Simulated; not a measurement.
All numbers below come from DFT PBE, scalar-relativistic, plane waves, PAW. Cutoff 420 eV, Γ-centred meshes of about 0.25 Å⁻¹ or finer for metals and 0.3 Å⁻¹ for insulators (2π included), Gaussian smearing. No spin polarisation.

All energies are static (0 K, no zero-point motion).

Two forms of Be2CdS3 were relaxed alike.

A.

Space group I-4m2 (No. 119). a = 3.620 Å, b = 3.620 Å, c = 16.273 Å, α = 90.00°, β = 90.00°, γ = 90.00°
```csv
atom,site,symmetry,x,y,z
Be,4e,2mm.,0.5000,0.5000,0.1776
Cd,2a,-4m2,0.0000,0.0000,0.0000
S,4f,2mm.,0.0000,0.5000,0.1076
S,2d,-4m2,0.5000,0.0000,0.2500
```

B.

Space group Imm2 (No. 44). a = 3.616 Å, b = 11.008 Å, c = 5.299 Å, α = 90.00°, β = 90.00°, γ = 90.00°
| atom | site | symmetry | x | y | z |
| --- | --- | --- | --- | --- | --- |
| Be | 4d | m.. | 0.5000 | 0.1722 | 0.5016 |
| Cd | 2a | mm2 | 0.0000 | 0.0000 | 0.0090 |
| S | 4d | m.. | 0.5000 | 0.3103 | 0.7811 |
| S | 2b | mm2 | 0.5000 | 0.0000 | 0.6757 |

Question: Which form is favoured at zero pressure, and by what margin per atom?

Answer: B is lower, by 29 meV/atom. A has Be and Cd ordered on zinc blende sites, space group I-4m2 (No. 119), 17.8 Å³/atom and a gap of 2.58 eV on its mesh; B has Be and Cd ordered on zinc blende sites, space group Imm2 (No. 44), 17.6 Å³/atom and a gap of 2.68 eV. Counting S atoms around Be and Cd (those within 1.25 times the shortest such distance or 1.15 times the sum of covalent radii), A and B both have Be 4, Cd 4. Both come from trial cells of a structure search, whose lowest cell (Cmc2_1, 17.5 Å³/atom) lies 21 meV/atom below the lower of the two.

Kohn–Sham gaps at this level usually fall short of measured ones. With atoms moved at random, B came back. A had no clear such test and can be a saddle point. Some types were kept out of the candidates beforehand, so the set may lack a known form.

Time and hardware: 3 of the runs behind this (PBE cell relaxation; inputs of 6 to 12 atoms) took 81 to 99 s of wall time each, on one thread of Arm Neoverse V1. Launch command: `dft run input.yaml --threads 1 --pin off --max-ram 2560MiB --backend cpu --events-out ev --progress --plain --runs-dir out`. The hosts were shared, and the program was a development build.
